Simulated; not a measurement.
Below is a relaxed structure of Zn2GaO2. The cell was found from a structure generator's guess, not taken from experiment.

The calculation used DFT PBE, scalar-relativistic, plane waves, PAW. Cutoff 420 eV, Γ-centred mesh, Gaussian smearing, no spin polarisation.

```
Zn Ga O
1.0
     5.33691    0.00000    0.00000
     0.00000    5.33691    0.00000
     0.00000    0.00000    3.57088
Zn Ga O
2 1 2
Direct
  0.50000 0.00000 0.50000
  0.00000 0.50000 0.50000
  0.50000 0.50000 0.00000
  0.50000 0.00000 0.00000
  0.00000 0.50000 0.00000
```

Energies over the elements count from the elements' standard structures at the same level (O₂ as a molecule), with no fitted energy shifts.

(1) What space group does it have?

(2) What is its formation energy per atom?

(3) Is it a metal?

## Answers

(1) P4/mmm (No. 123). Conventional cell: a = 5.337 Å, c = 3.571 Å. Zn is surrounded by 2 O at 1.79 Å; Ga is surrounded by 4 O at 2.67 Å (long against covalent radii, as for large ions); around O lie 2 Zn at 1.79 Å and 2 Ga at 2.67 Å.

(2) −0.51 eV/atom.

(3) Yes, bands cross the Fermi level on the 8×8×10 mesh.

The last run used an 8×8×10 mesh (in the run's order of axes) for its 5-atom cell and Gaussian smearing of 0.10 eV. An odd number of electrons in the primitive cell allows no gap without spin; a larger cell or a magnetic state could open one. A structure relaxed within its symmetry needn't be a true minimum. Another cell of Zn2GaO2 relaxed alike, in P-3m1, lies 0.38 eV/atom lower, so this cell isn't the stable form at this level.

Wall time of the runs with 5 atoms in the input, where recorded: PBE single point (3 runs), 7.4 to 32 s each; PBE cell relaxation (3 runs), 84 s to 3 min each. They ran on one thread of Arm Neoverse V1. Launch command: `dft run input.yaml --threads 1 --pin off --max-ram 2560MiB --backend cpu --events-out ev --progress --plain --runs-dir out`. Each time covers all that its run computed. The hosts were shared with other jobs. The program was a development build.
